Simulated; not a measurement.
**Er4Cl: competing structures**

The calculation used DFT PBE, scalar-relativistic, plane waves, PAW, and for the lanthanide a 4f-in-core norm-conserving potential. Settings: cutoff 770 eV, Γ-centred meshes spaced at most about 0.3 Å⁻¹, and about 0.25 Å⁻¹ or finer for metals (2π included), Gaussian smearing. No spin polarisation.

Formation energies are uncorrected and refer to the elements' standard structures at the same level (Cl₂ as a molecule).

These are static total energies at zero pressure. Larger cells and other orderings weren't all tried, so the list isn't exhaustive.

Invented guesses were relaxed alike, and ends that match in structure were merged. ΔE counts from the first row. Coordination counts Er atoms around Cl (those within 1.25 times the shortest such distance or 1.15 times the sum of covalent radii, 1.27 where that leaves under three; a plus sign parts nearer from farther groups; the shortest distance is added where it exceeds 1.18 times the sum of covalent radii). The ends were matched against large subsets of the Crystallography Open Database and the Materials Project, so a missing match doesn't prove that a structure is unreported.

```csv
#,reached from,type and space group,atoms,Å³/atom,coordination,ΔE (meV/atom),gap on mesh (eV),in databases
1,Mn4N type (Pm-3m),Pm-3m (No. 221),5,28.0,Cl 6,0,0.00,no match
2,"GeF4 type (I-43m), changed on relaxing",Im-3m (No. 229),5,29.1,Cl 8,578,0.00,no match
3,random cell,P6/mmm (No. 191),5,39.3,Cl 2+6,992,0.00,no match
4,random cell,Pm-3m (No. 221),5,37.3,Cl 12+8 from 4.0 Å,1122,0.00,no match
5,random cell,P4/mmm (No. 123),5,36.9,Cl 8 from 4.1 Å,1227,0.00,no match
```

The lowest: Space group Pm-3m (No. 221), cubic, a = 5.191 Å. Around Er on a site of symmetry m-3m lie 12 Er at 3.67 Å; Er on a site of symmetry 4/mmm has 2 Cl at 2.60 Å and 12 Er at 3.67 Å; Cl has 6 Er at 2.60 Å. Its energy over the elements is −0.41 eV/atom. A negative formation energy is needed for stability but isn't enough: competing phases decide. An observed structure of this formula, if there is one, may be missing.

```
CELL_PARAMETERS angstrom
5.19099 0.00000 0.00000
0.00000 5.19099 0.00000
0.00000 0.00000 5.19099
ATOMIC_POSITIONS crystal
Er 0.00000 0.00000 0.00000
Er 0.50000 0.50000 0.00000
Er 0.50000 0.00000 0.50000
Er 0.00000 0.50000 0.50000
Cl 0.50000 0.50000 0.50000
```

The second: Space group Im-3m (No. 229), cubic, a = 6.626 Å. Around Er lie 2 Cl at 2.87 Å and 6 Er at 3.31 Å; Cl has 8 Er at 2.87 Å. Counting Er atoms around Cl, the first has Cl 6 and the second has Cl 8. Cells relaxed within their symmetry can be saddle points.

```
Er Cl
1.0
    -3.31305    3.31305    3.31305
     3.31305   -3.31305    3.31305
     3.31305    3.31305   -3.31305
Er Cl
4 1
Direct
  0.50000 0.50000 0.50000
  0.50000 0.00000 0.00000
  0.00000 0.00000 0.50000
  0.00000 0.50000 0.00000
  0.00000 0.00000 0.00000
```

Some structure types and database cells were kept out of the candidates from the start, so a known form may be missing.

The lanthanide is trivalent by construction, without f bands, f moments or other valences. The reference runs of the other elements, and any phases without the lanthanide, used 420 eV, which shifts energies against them by under 10 meV/atom. The lanthanide's reference is the lowest of its hcp, dhcp and fcc cells.
